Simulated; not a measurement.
HfS2 as a single layer and stacked, in a plane-wave code: the sheet was relaxed with r2SCAN, the bulk with r2SCAN+rVV10. No spin polarisation and no zero-point or thermal terms; whether a cell exists isn't addressed.

- 1T monolayer: in-plane lattice: a = 3.649 Å, b = 3.649 Å, γ = 120.0°; thickness between the outer nuclei 2.86 Å. Around Hf lie 6 S at 2.55 Å; around S lie 3 Hf at 2.55 Å.
- CdI2 type: it is trigonal, P-3m1 (No. 164); a = 3.630 Å, c = 5.878 Å in the conventional setting, 22.36 Å³ an atom. Hf is surrounded by 6 S at 2.54 Å; S is surrounded by 3 Hf at 2.54 Å.

Bulk gaps (eV; d direct, i indirect): CdI2 type: r2SCAN 1.34 i ((-0.083, 0.003, 0.003) → L), HSE06 1.85 i ((-0.083, 0.003, 0.003) → L), PBE0 2.54 i ((-0.083, 0.003, 0.003) → L).

**Question.** What happens to the gap in the single layer?

**Answer.** r2SCAN 1.69 i (Γ → M), HSE06 2.19 i (Γ → M), PBE0 2.87 i (Γ → M) eV. With r2SCAN that is +0.35 eV against CdI2 type. With HSE06 that is +0.34 eV against CdI2 type. With PBE0 that is +0.33 eV against CdI2 type.

**Question.** How does the in-plane lattice length compare?

**Answer.** 3.649 Å in the sheet, 3.630 Å in CdI2 type (the functionals differ).

No spin-orbit coupling is included; it can move band edges with weight on the heavy atoms by tenths of an eV.

Where an edge lies off the special points, it is a point of the mesh or the k point where a search put PBE's edge or least direct gap, reused for the other functionals, whose own edges may lie a little apart.

Coordinates of k points refer to the reciprocal vectors of the primitive cell of the runs.

The meshes of the hybrids are coarse, so their gaps aren't converged to the digits shown.

Run times: 7 of the runs behind this (inputs of 3 atoms) took 1.7 to 41 s of wall time each (median 20 s), on 4 threads of Intel Xeon Platinum 8488C (Sapphire Rapids). Among them: PBE band structure, 1.7 s; r2SCAN single point, 2.7 s; r2SCAN+rVV10 relaxation, 20 s; PBE0 single point, 39 s; HSE06 single point, 40 s. Each time covers all that its run computed. The hosts were shared, and the program was a development build.
